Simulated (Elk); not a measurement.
# A metal with nuclear charge 19.48 (K–Ca)

Fractional nuclear charges stand for the mean of neighbouring elements (the virtual-crystal approximation); no such atom exists.

Elk 11.2.3 (with local patches), all-electron APW+lo, LDA, scalar-relativistic bands, R·Kmax = 7.5, lmax = 8, energies extrapolated to zero smearing, Fermi–Dirac smearing of 0.054 eV, spheres of 2.60 bohr, meshes bcc 12×12×12, fcc 11×11×11, hcp 11×11×6; all structures at 51.56 Å³/atom, hcp at c/a = 1.62. For eight real non-magnetic metals such differences agreed with a second LAPW code within 2 meV/atom on the same meshes, but the meshes themselves leave up to 10 meV/atom. N(EF) comes from the interpolated density of states. The volume was set, not relaxed.

Task: Which structure is lowest at this volume?

Result: fcc, 3 meV/atom below hcp, too close to call on these meshes:

```json
{"structure": "bcc", "E − E(bcc, no spin) (meV/atom)": "0.0", "N(EF), interpolated DOS (states/eV/atom)": "0.85"}
{"structure": "fcc", "E − E(bcc, no spin) (meV/atom)": "-4.0", "N(EF), interpolated DOS (states/eV/atom)": "0.91"}
{"structure": "hcp", "E − E(bcc, no spin) (meV/atom)": "-0.5", "N(EF), interpolated DOS (states/eV/atom)": "0.90"}
```

Cost: 3 timed runs behind this took 13 to 45 s of wall time each, on one thread of Arm Neoverse N1. Launch command: `OMP_NUM_THREADS=1 elk`. The hosts were shared with other jobs.
